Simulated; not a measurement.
BaCu:

```
Ba Cu
1.0
     0.00000    2.98757    2.98757
     2.98757    0.00000    2.98757
     2.98757    2.98757    0.00000
Ba Cu
1 1
Direct
  0.00000 0.00000 0.00000
  0.50000 0.50000 0.50000
```

The cell was built by a generator and needn't be a form met in nature.

Base run:

```yaml
Program: an electronic-structure code
Functional: PBEsol
Potentials_or_basis: built-in PAW
Cutoff: 420 eV
Density_cutoff: 1680 eV
k_mesh: 8 × 8 × 8
Occupations: fermi-dirac, width 0.05 eV
Spin: no spin polarisation
Hubbard_terms: Cu d U = 3 eV
```

Its results: band gap on the k mesh none (metal or under the smearing width); pressure 8.2 GPa.

**Question.** After a change of settings the same cell gave: band gap on the k mesh none (metal or under the smearing width); pressure 7.8 GPa. Which change was it?
A. functional from PBEsol to r2SCAN; cutoff from 420 eV to 500 eV; density cutoff from 1680 eV to 2000 eV; hubbard terms from Cu d U = 3 eV to none; hubbard projectors from ortho-atomic (the default) to none
B. functional from PBEsol to LDA; hubbard terms from Cu d U = 3 eV to none; hubbard projectors from ortho-atomic (the default) to none
C. functional from PBEsol to revPBE; hubbard terms from Cu d U = 3 eV to none; hubbard projectors from ortho-atomic (the default) to none
D. hubbard terms from Cu d U = 3 eV to none; hubbard projectors from ortho-atomic (the default) to none

**Answer.** D.

Caveats: the PAW data sets come from PBE, with cores solved anew for the run's functional, which leaves a small shift of forces and pressure; U without spin polarisation on a metal has little footing (some runs); the U is typed as a test and isn't derived for this compound (some runs); the density of states is complete only up to the lowest level of the last band computed (some runs).

Not every run made on this cell is shown here.

Run times: 13 timed runs behind this (inputs of 2 atoms) needed 2.7 to 6.5 s of wall time each (median 3.4 s), on 2 threads of Arm Neoverse V1 or Arm Neoverse V2. Among them: PBE band structure, 2.7 s; PBEsol band structure, 2.8 s; LDA band structure, 3.7 s; revPBE band structure, 3.8 s; r2SCAN band structure, 6.5 s. Launch command: `dft run input.yaml --threads 2 --pin off --max-ram 5632MiB --backend cpu --events-out ev --progress --plain --runs-dir out`. This isn't a like-for-like benchmark. The hosts were shared, so the times are rough. The program was a development build.
